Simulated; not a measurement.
An input:

```yaml
crystal:
  lattice:
    - [-3.0583166209, 2.6365106014, 1.3608764724]
    - [2.6365106014, -3.0583166209, 1.3608764724]
    - [2.3196935759, 2.3196935759, -2.1334149695]
  atoms:
    - { symbol: Os, position: [0.9797746711, 0.0202253289, 0.0] }
    - { symbol: Os, position: [0.7702253289, 0.2297746711, 0.5] }
hamiltonian:
  xc: pbe
  pseudopotentials:
    kind: paw
    paw:
      Os: "pseudopotentials/Os.paw"
basis:
  ecutwfc: 420
  fft_grid_basis: typed
kpoints:
  mp_grid: { grid: [27, 27, 19], shift: [0, 0, 0] }
magnetization:
  spin_polarized: false
scf:
  occupations: { method: fermi_dirac, width: 0.1 }
```

and its output:

```
Warning: 4 symmetry operations that the atoms keep within the bar at which the run's group was sought (crystal.symmetry.tolerance 1.0e-5, or twice it) were not taken beside the 4 unitary ones that the detection took (of a slab, those that keep its plane). If the more symmetric cell is meant, write the vectors of crystal.lattice to more decimals, or, with the positions in fractional coordinates, give it by lengths and angles (which lays the cell in the standard orientation, to which the deck's other Cartesian keys then refer), with the lengths that are meant to be equal typed equal, the angles likewise, and each angle that the symmetry fixes typed at its exact value (of a frozen-density pass: in the run whose state it reads). The detection then takes those 4 too, where the atoms keep them as a group. The lattice (crystal.lattice as typed, or as saved on a frozen-density pass laid at its state's geometry) misses each of them by more than the tolerance, the farthest off changing a squared length by the fraction 6.0e-5. The run does not impose them: its cell is that one, or, where this deck is also told that its lattice was moved onto its group, that cell laid onto the operations that were taken. If the cell is strained on purpose, what lies past the tolerance is rightly left out.
Engine: dft, x86_64-unknown-linux-gnu
Pseudopotentials: kind: paw
Pseudopotential: Os, paw, valence charge 16, recommended cutoff 420 eV (normal) 
Functional definition: PBE
  parameter kappa = 0.804
  parameter beta = 0.06672455060314922
  exchange = pbe_x(kappa = kappa, mu = beta*pi^2/3)
  correlation = pbe_c(beta = beta)
Crystal: 2 atoms, lattice volume = 30.830 Å³
Basis set: ecut = 420 eV, 621 PW (Γ)
Bands: 20, of which v1, the nominal top of the filled ones, is band 16 counted from 1 (15 counted from 0)
Symmetry: 4 space group operations
Space group: C2/c (ITA 15), of the structure as read, at distance tolerance 3.1e-5 Å
k-points: 3598 of 13851
Non-local potential: Os, projectors of the file, l = 0: 3, l = 1: 2, l = 2: 2, l = 3: 1
PAW form: soft (Blöchl's): semilocal exchange-correlation on the pseudo side does not see the compensation charge
PAW one-centre angular grid: Os, 590 points (default); XC on 64 Gauss nodes
Initial density: superposition of atomic densities (neutral atoms: chi_scale 0, normalization atom), corrected by the library's trained network
Initial wavefunctions: pseudopotential atomic-orbital guess
Functional: x = pbe(κ = 0.804, μ = 0.2195149727645171), c = pbe(β = 0.06672455060314922)
SCF iter   1: F=—  HF=-22768.370975 eV  |F-HF|=—  |Δ(HF+E_count)|=         —  Δρ=1.06e-2  dr2=1.21e-2  ethr=1.77e-3  ⟨swp⟩=4.4  Hψ=282809  notcnv=0
SCF iter   2: F=—  HF=-22768.372823 eV  |F-HF|=—  |Δ(HF+E_count)|=   1.85e-3  Δρ=6.09e-3  dr2=4.04e-3  ethr=3.79e-5  ⟨swp⟩=2.0  Hψ=111178  notcnv=0
SCF iter   3: F=—  HF=-22768.373908 eV  |F-HF|=—  |Δ(HF+E_count)|=   1.09e-3  Δρ=5.49e-4  dr2=2.15e-4  ethr=1.26e-5  ⟨swp⟩=2.3  Hψ=104298  notcnv=0
SCF iter   4: F=—  HF=-22768.373863 eV  |F-HF|=—  |Δ(HF+E_count)|=   4.49e-5  Δρ=2.67e-4  dr2=3.99e-5  ethr=6.72e-7  ⟨swp⟩=2.0  Hψ=102334  notcnv=0
SCF iter   5: F=—  HF=-22768.373851 eV  |F-HF|=—  |Δ(HF+E_count)|=   1.20e-5  Δρ=7.21e-5  dr2=9.06e-7  ethr=1.25e-7  ⟨swp⟩=2.0  Hψ=100681  notcnv=0
SCF iter   6: F=-22768.373852 eV  HF=-22768.373852 eV  |F-HF|=3.47e-8  |Δ(HF+E_count)|=   2.27e-7  Δρ=1.63e-5  dr2=7.88e-8  ethr=3.13e-10  ⟨swp⟩=3.0  Hψ=170246  notcnv=0
SCF 1 converged in 6 iterations: F = -22768.373852 eV  dr2 = 7.88e-8
SCF converged after 6 iterations
Free energy (F): -22768.373852 eV
Harris-Foulkes:  -22768.373852 eV  (|F-HF|=3.47e-8)
Internal energy: -22768.332862 eV  (E = F + TS)
E sigma→0 (E₀):  -22768.353357 eV
Entropy (-TS):   -0.040989 eV (-20.495 meV/atom)
Fermi energy:    23.091921 eV
--- Per-component energies (eV) ---
  E_band       = -215.889955
  E_kinetic    = 1122.340101
  E_local      = -1912.614137  (includes V_loc(G=0)·N_el)
  E_nonlocal   = -3.421522
  E_hartree    = 781.768447
  E_xc         = -532.455728
  E_vxc        = -566.819930  (∫ρ·V_xc dr)
  E_paw        = -18023.547010  (= ΣΔE_a)
  E_vpaw       = -418.909016  (= ΣTr[D̂ρ^β])
  E_aug_tail   = -0.000141  (compensation charges beyond the density's cutoff)
  E_ewald      = -4200.402872
  E_smearing   = -0.040989  (= −TS)
  E_closure    = 0.000000  (closes the sum)
  Σ components = -22768.373852   (vs F -22768.373852, Δ=0.00e0)
```

The run behind this (2 atoms in its input) took 2.2 min (wall time) on one thread (processor not recorded). The program was a development build.
